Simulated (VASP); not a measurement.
# MgO in VASP: relaxation of the atoms with PBEsol

Aim: the relaxation of the atoms of MgO with PBEsol.

Everything below comes from runs of VASP 6.6.1. Logs are shortened: lines on timing, memory, paths and dates and some standing lists are left out, and cuts for length are marked.

**1. The structure**

The cell holds a slab with vacuum, 12 atoms: a = 2.975 Å, b = 2.975 Å, c = 24.520 Å, α = 90.00°, β = 90.00°, γ = 90.00°.

The cell was built by a generator and needn't be a form met in nature.

**2. Relaxation of the atoms, PBEsol**

INCAR

```
  PREC = Accurate
  ENCUT = 520
  EDIFF = 1E-7
  ISMEAR = 0
  SIGMA = 0.03
  LREAL = False
  LASPH = True
  NELM = 120
  ALGO = Normal
  ISIF = 2
  LWAVE = False
  LCHARG = False
  LDIPOL = True
  IDIPOL = 3
  DIPOL = 0.5 0.5 0.500
  GGA = PS
  IBRION = 2
  NSW = 90
  EDIFFG = -0.01
  KPAR = 4
```

KPOINTS

```
regular mesh
0
Gamma
  9 9 1
```

POSCAR

```
MgO
1.0
    2.9754204700      0.0000000000      0.0000000000
    0.0000000000      2.9754204700      0.0000000000
    0.0000000000      0.0000000000     24.5197000000
Mg O
6 6
Direct
    0.0000000000      0.0000000000      0.2854847300
    0.5000000000      0.5000000000      0.3712908400
    1.0000000000      1.0000000000      0.4570969500
    0.5000000000      0.5000000000      0.5429030500
    1.0000000000      1.0000000000      0.6287091600
    0.5000000000      0.5000000000      0.7145152700
    0.5000000000      0.5000000000      0.2854847300
    0.0000000000      1.0000000000      0.3712908400
    0.5000000000      0.5000000000      0.4570969500
    0.0000000000      1.0000000000      0.5429030500
    0.5000000000      0.5000000000      0.6287091600
    0.0000000000      0.0000000000      0.7145152700
```

Potentials or basis: VASP PAW PBE potentials, release 64 (Mg, O).

Started as:

```console
$ cat potpaw_PBE.64/Mg/POTCAR potpaw_PBE.64/O/POTCAR > POTCAR
$ mpirun -np 4 vasp_std > vasp.out
```

OUTCAR:

```text
PREC = Accurate
   ENCUT = 520
   EDIFF = 1E-7
   ISMEAR = 0
   LREAL = False
   LASPH = True
   NELM = 120
   ISIF = 2
   GGA = PS
   IBRION = 2
   NSW = 90
   EDIFFG = -0.01

 ion  position               nearest neighbor table
   1  0.000  0.000  0.285-   7 2.10   7 2.10   7 2.10   7 2.10   8 2.10   2 2.98   2 2.98   2 2.98
                             2 2.98
   2  0.500  0.500  0.371-   8 2.10   8 2.10   8 2.10   8 2.10   9 2.10   7 2.10   3 2.98   3 2.98
                             1 2.98   3 2.98   1 2.98   1 2.98   3 2.98   1 2.98
   3  0.000  0.000  0.457-  10 2.10   9 2.10   9 2.10   9 2.10   9 2.10   8 2.10   4 2.98   4 2.98
                             4 2.98   4 2.98   2 2.98   2 2.98   2 2.98   2 2.98
   4  0.500  0.500  0.543-   9 2.10  10 2.10  10 2.10  10 2.10  10 2.10  11 2.10   3 2.98   3 2.98
                             3 2.98   3 2.98   5 2.98   5 2.98   5 2.98   5 2.98
   5  0.000  0.000  0.629-  11 2.10  11 2.10  11 2.10  11 2.10  12 2.10  10 2.10   6 2.98   6 2.98
                             4 2.98   6 2.98   4 2.98   4 2.98   6 2.98   4 2.98
   6  0.500  0.500  0.715-  12 2.10  12 2.10  12 2.10  12 2.10  11 2.10   5 2.98   5 2.98   5 2.98
                             5 2.98
   7  0.500  0.500  0.285-   1 2.10   1 2.10   1 2.10   1 2.10   2 2.10
   8  0.000  0.000  0.371-   2 2.10   2 2.10   2 2.10   2 2.10   3 2.10   1 2.10
   9  0.500  0.500  0.457-   4 2.10   3 2.10   3 2.10   3 2.10   3 2.10   2 2.10
  10  0.000  0.000  0.543-   3 2.10   4 2.10   4 2.10   4 2.10   4 2.10   5 2.10
  11  0.500  0.500  0.629-   5 2.10   5 2.10   5 2.10   5 2.10   6 2.10   4 2.10
  12  0.000  0.000  0.715-   6 2.10   6 2.10   6 2.10   6 2.10   5 2.10

  LATTYP: Found a simple tetragonal cell.
 ALAT       =     2.9754204700
 C/A-ratio  =     8.2407512643

  Lattice vectors:

 A1 = (   2.9754204700,   0.0000000000,   0.0000000000)
 A2 = (   0.0000000000,   2.9754204700,   0.0000000000)
 A3 = (   0.0000000000,   0.0000000000,  24.5197000000)

Analysis of symmetry for initial positions (statically):
=====================================================================
 Subroutine PRICEL returns:
 Original cell was already a primitive cell.

 Routine SETGRP: Setting up the symmetry group for a
 simple tetragonal supercell.

 Subroutine GETGRP returns: Found 16 space group operations
 (whereof  8 operations were pure point group operations)
 out of a pool of 16 trial point group operations.

The static configuration has the point symmetry C_4v.
 The point group associated with its full space group is D_4h.

Analysis of symmetry for dynamics (positions and initial velocities):
=====================================================================
 Subroutine PRICEL returns:
 Original cell was already a primitive cell.

 Routine SETGRP: Setting up the symmetry group for a
 simple tetragonal supercell.

 Subroutine GETGRP returns: Found 16 space group operations
 (whereof  8 operations were pure point group operations)
 out of a pool of 16 trial point group operations.

The dynamic configuration has the point symmetry C_4v.
 The point group associated with its full space group is D_4h.

 Subroutine INISYM returns: Found 16 space group operations
 (whereof  8 operations are pure point group operations),
 and found     1 'primitive' translations

----------------------------------------------------------------------------------------

                                     Primitive cell

  volume of cell :     217.0760

  direct lattice vectors                    reciprocal lattice vectors
     2.975420470  0.000000000  0.000000000     0.336086953  0.000000000  0.000000000
     0.000000000  2.975420470  0.000000000     0.000000000  0.336086953  0.000000000
     0.000000000  0.000000000 24.519700000     0.000000000  0.000000000  0.040783533

  length of vectors
     2.975420470  2.975420470 24.519700000     0.336086953  0.336086953  0.040783533

  position of ions in fractional coordinates (direct lattice)
     0.000000000  0.000000000  0.285484730
     0.500000000  0.500000000  0.371290840
     0.000000000  0.000000000  0.457096950
     0.500000000  0.500000000  0.542903050
     0.000000000  0.000000000  0.628709160
     0.500000000  0.500000000  0.714515270
     0.500000000  0.500000000  0.285484730
     0.000000000  0.000000000  0.371290840
     0.500000000  0.500000000  0.457096950
     0.000000000  0.000000000  0.542903050
     0.500000000  0.500000000  0.628709160
     0.000000000  0.000000000  0.714515270

  ion indices of the primitive-cell ions
   primitive index   ion index
                 1           1
                 2           2
                 3           3
                 4           4
                 5           5
                 6           6
                 7           7
                 8           8
                 9           9
                10          10
                11          11
                12          12

----------------------------------------------------------------------------------------

 KPOINTS: regular mesh

Automatic generation of k-mesh.
 Grid dimensions read from file:
 generate k-points for:    9    9    1

 Generating k-lattice:

  Cartesian coordinates                     Fractional coordinates (reciprocal lattice)
     0.037342995  0.000000000  0.000000000     0.111111111  0.000000000  0.000000000
     0.000000000  0.037342995  0.000000000     0.000000000  0.111111111  0.000000000
     0.000000000  0.000000000  0.040783533     0.000000000  0.000000000  1.000000000

  Length of vectors
     0.037342995  0.037342995  0.040783533

  Shift w.r.t. Gamma in fractional coordinates (k-lattice)
     0.000000000  0.000000000  0.000000000

 Subroutine IBZKPT returns following result:
 ===========================================

 Found     15 irreducible k-points:

 Following reciprocal coordinates:
            Coordinates               Weight
  0.000000  0.000000  0.000000      1.000000
  0.111111  0.000000  0.000000      4.000000
  0.222222  0.000000  0.000000      4.000000
  0.333333  0.000000  0.000000      4.000000
  0.444444  0.000000  0.000000      4.000000
  0.111111  0.111111  0.000000      4.000000
  0.222222  0.111111  0.000000      8.000000
  0.333333  0.111111  0.000000      8.000000
  0.444444  0.111111  0.000000      8.000000
  0.222222  0.222222  0.000000      4.000000
  0.333333  0.222222  0.000000      8.000000
  0.444444  0.222222  0.000000      8.000000
  0.333333  0.333333  0.000000      4.000000
  0.444444  0.333333  0.000000      8.000000
  0.444444  0.444444  0.000000      4.000000
   k-points           NKPTS =     15   k-points in BZ     NKDIM =     15   number of bands    NBANDS=     31
   number of dos      NEDOS =    301   number of ions     NIONS =     12
   total plane-waves  NPLWV = 110592
   dimension x,y,z NGX =    24 NGY =   24 NGZ =  192
   dimension x,y,z NGXF=    48 NGYF=   48 NGZF=  384
   ions per type =               6   6
   NGX,Y,Z   is equivalent  to a cutoff of  13.41, 13.41, 13.02 a.u.
   NGXF,Y,Z  is equivalent  to a cutoff of  26.82, 26.82, 26.04 a.u.
 SYSTEM =  unknown system
   PREC   = accura    normal or accurate (medium, high low for compatibility)
   ISTART =      0    job   : 0-new  1-cont  2-samecut
   ICHARG =      2    charge: 1-file 2-atom 10-const
   ISPIN  =      1    spin polarized calculation?
   LNONCOLLINEAR =      F non collinear calculations
   LSORBIT =      F    spin-orbit coupling
   LASPH  =      T    aspherical Exc in radial PAW
   ENCUT  =  520.0 eV  38.22 Ry    6.18 a.u.   5.53  5.53 45.59*2*pi/ulx,y,z
   NELM   =    120;   NELMIN=  2; NELMDL= -5     # of ELM steps
   EDIFF  = 0.1E-06   stopping-criterion for ELM
   LREAL  =      F    real-space projection
   EDIFFG = -.1E-01   stopping-criterion for IOM
   NSW    =     90    number of steps for IOM
   IBRION =      2    ionic relax: 0-MD 1-quasi-New 2-CG
   NFREE  =      1    steps in history (QN), initial steepest desc. (CG)
   ISIF   =      2    stress and relaxation
   ISYM   =      2    0-nonsym 1-usesym 2-fastsym
   POTIM  = 0.5000    time-step for ionic-motion
   TEBEG  =    0.0;   TEEND  =   0.0 temperature during run
   PSTRESS=    0.0 pullay stress
   NELECT =      48.0000    total number of electrons
   NUPDOWN=      -1.0000    fix difference up-down
   EMIN   =  10.00;   EMAX   =-10.00  energy-range for DOS
   EFERMI =   0.00;   METHOD = LEGACY
   ISMEAR =     0;   SIGMA  =   0.03  broadening in eV -4-tet -1-fermi 0-gaus
   EFERMI_NEDOS =   21; number of points for ismear=-14 and -15
   IALGO  =     38    algorithm
   IMIX   =      4    mixing-type and parameters
     AMIX     =   0.40;   BMIX     =  1.00
     AMIX_MAG =   1.60;   BMIX_MAG =  1.00
  volume/ion in A,a.u.               =      18.09       122.08
  Fermi-wavevector in a.u.,A,eV,Ry     =   0.989961  1.870754 13.334012  0.980022
  Thomas-Fermi vector in A             =   2.121597
   LORBIT       =      0    0 simple, 1 ext, 2 COOP (PROOUT), +10 PAW based schemes
   GGA     = PS    functional components
   LHFCALC =     F    Hartree Fock is set to
   AEXX    =    0.0000 exact exchange contribution
   IVDW    =     0    specifies the selected vdW correction
   LEPSILON=     F    determine dielectric tensor
   LRPA    =     F    only Hartree local field effects (RPA)
 conjugate gradient relaxation of ions
 non-spin polarized calculation
 Gauss-broadening in eV      SIGMA  =   0.03
  energy-cutoff  :      520.00
  volume of cell :      217.08
 maximum number of plane-waves:      5899
 NGX is ok and might be reduce to    24
   NGX = 11   NGY = 11   NGZ = 91

--------------------------------------- Ionic step        1  -------------------------------------------

 number of electron      47.9999958 magnetization

 Free energy of the ion-electron system (eV)
  ---------------------------------------------------
  ext. energy  EPLUGINS =         0.00000000
  ---------------------------------------------------
  free energy    TOTEN  =       -73.92172878 eV

  energy without entropy =      -73.92172878  energy(sigma->0) =      -73.92172878

------------------------ aborting loop because EDIFF is reached ----------------------------------------

  FORCE on cell =-STRESS in cart. coord.  units (eV):
  Direction    XX          YY          ZZ          XY          YZ          ZX
  --------------------------------------------------------------------------------------
  -------------------------------------------------------------------------------------
  Total       -3.6084314     -3.6084314      0.1466941      0.0000000      0.0000000     -0.0000000
  in kB      -26.6328223    -26.6328223      1.0827082      0.0000000      0.0000000     -0.0000000
  external PRESSURE =     -17.3943121 kB  Pullay stress =       0.0000000 kB
[... 171 lines left out ...]
--------------------------------------- Ionic step        5  -------------------------------------------

 number of electron      47.9999967 magnetization

 dipolmoment           0.000000      0.000000     -0.000000 electrons x Angstroem

------------------------ aborting loop because EDIFF is reached ----------------------------------------

  FORCE on cell =-STRESS in cart. coord.  units (eV):
  Direction    XX          YY          ZZ          XY          YZ          ZX
  --------------------------------------------------------------------------------------
  -------------------------------------------------------------------------------------
  Total       -3.5673172     -3.5673172      0.1102770      0.0000000      0.0000000      0.0000000
  in kB      -26.3293696    -26.3293696      0.8139234      0.0000000      0.0000000      0.0000000
  external PRESSURE =     -17.2816052 kB  Pullay stress =       0.0000000 kB
[... 33 lines left out ...]
--------------------------------------- Ionic step        6  -------------------------------------------

 number of electron      47.9999967 magnetization

 dipolmoment           0.000000      0.000000      0.000000 electrons x Angstroem

 Free energy of the ion-electron system (eV)
  ---------------------------------------------------
  ext. energy  EPLUGINS =         0.00000000
  ---------------------------------------------------
  free energy    TOTEN  =       -73.94319182 eV

  energy without entropy =      -73.94319182  energy(sigma->0) =      -73.94319182

 E-fermi :  -0.8189     XC(G=0):  -6.4378

 val. band max:       -0.9589271618   @ k =   0.0000   0.0000   0.0000
 cond. band min:       2.7625271282   @ k =   0.0000   0.0000   0.0000
 fundamental gap:      3.7214542899
 Fermi energy:        -0.8189255160

 k-point     1 :       0.0000    0.0000    0.0000
  band No.  band energies     occupation
      1     -18.0697      2.00000
      2     -17.7978      2.00000
      3     -17.3779      2.00000
      4     -16.9482      2.00000
      5     -16.6493      2.00000
      6     -16.5571      2.00000
[... 499 lines left out ...]
     30       8.9840      0.00000
     31       9.3451      0.00000

------------------------ aborting loop because EDIFF is reached ----------------------------------------

 vacuum level on the upper side and lower side of the slab       (xc-potential included)        -0.194        -0.194

  FORCE on cell =-STRESS in cart. coord.  units (eV):
  Direction    XX          YY          ZZ          XY          YZ          ZX
  --------------------------------------------------------------------------------------
  -------------------------------------------------------------------------------------
  Total       -3.5719059     -3.5719059      0.0925805      0.0000000      0.0000000      0.0000000
  in kB      -26.3632376    -26.3632376      0.6833110      0.0000000      0.0000000      0.0000000
  external PRESSURE =     -17.3477214 kB  Pullay stress =       0.0000000 kB
[... 27 lines left out ...]
  FREE ENERGIE OF THE ION-ELECTRON SYSTEM (eV)
  ---------------------------------------------------
  free  energy   TOTEN  =       -73.9431918154 eV

  energy  without entropy=      -73.9431918154  energy(sigma->0) =      -73.94319182

 reached required accuracy - stopping structural energy minimisation

 vacuum level on the upper side and lower side of the slab         4.111         4.111
```

Run time: 3.6 min. Hardware: 4 MPI ranks of Intel Xeon Platinum 8375C at 2.90GHz (Ice Lake), shared host; peak memory 0.36 GiB.

Results:

| Quantity | Value |
| --- | --- |
| Free energy | -73.9432 eV |
| Energy gained by relaxing | 1.8 meV/atom |
| Ionic steps | 6 |
| Largest force after relaxing | 0.009 eV/Å |
| Band gap on the k mesh | 3.72 eV, direct |

Forces in eV/Å, atoms in the order of the input:
```
Mg   0.000  0.000 -0.009
Mg   0.000  0.000 -0.003
Mg   0.000  0.000  0.001
Mg   0.000  0.000 -0.001
Mg   0.000  0.000  0.003
Mg   0.000  0.000  0.009
O    0.000  0.000 -0.009
O    0.000  0.000 -0.006
O    0.000  0.000 -0.001
O    0.000  0.000  0.001
O    0.000  0.000  0.006
O    0.000  0.000  0.009
```

The path:
| step | energy change (eV) | largest force (eV/Å) | pressure (GPa) |
| --- | --- | --- | --- |
| 1 | 0.0000 | 0.4627 | -1.74 |
| 2 | -0.0205 | 0.0936 | -1.72 |
| 3 | -0.0206 | 0.1005 | -1.72 |
| 4 | -0.0214 | 0.0259 | -1.73 |
| 5 | -0.0214 | 0.0199 | -1.73 |
| 6 | -0.0215 | 0.0091 | -1.73 |

Final structure:
```yaml
crystal:
  lattice:
    - [2.97542, 0.00000, 0.00000]
    - [0.00000, 2.97542, 0.00000]
    - [0.00000, 0.00000, 24.51970]
  atoms:
    - { symbol: Mg, position: [0.00000, 0.00000, 0.28638] }
    - { symbol: Mg, position: [0.50000, 0.50000, 0.37113] }
    - { symbol: Mg, position: [0.00000, 0.00000, 0.45714] }
    - { symbol: Mg, position: [0.50000, 0.50000, 0.54287] }
    - { symbol: Mg, position: [0.00000, 0.00000, 0.62887] }
    - { symbol: Mg, position: [0.50000, 0.50000, 0.71362] }
    - { symbol: O, position: [0.50000, 0.50000, 0.28442] }
    - { symbol: O, position: [0.00000, 0.00000, 0.37146] }
    - { symbol: O, position: [0.50000, 0.50000, 0.45707] }
    - { symbol: O, position: [0.00000, 0.00000, 0.54293] }
    - { symbol: O, position: [0.50000, 0.50000, 0.62854] }
    - { symbol: O, position: [0.00000, 0.00000, 0.71558] }
```

Levels at points of the mesh, in eV from the valence-band top:
```csv
k point,band 22,band 23,band 24,band 25,band 26,band 27
"(0.00, 0.00, 0.00)",-0.11,0.00,0.00,3.72,3.84,5.14
```

Caveat: the PAW data sets were made with another functional, which shifts forces and pressure a little.
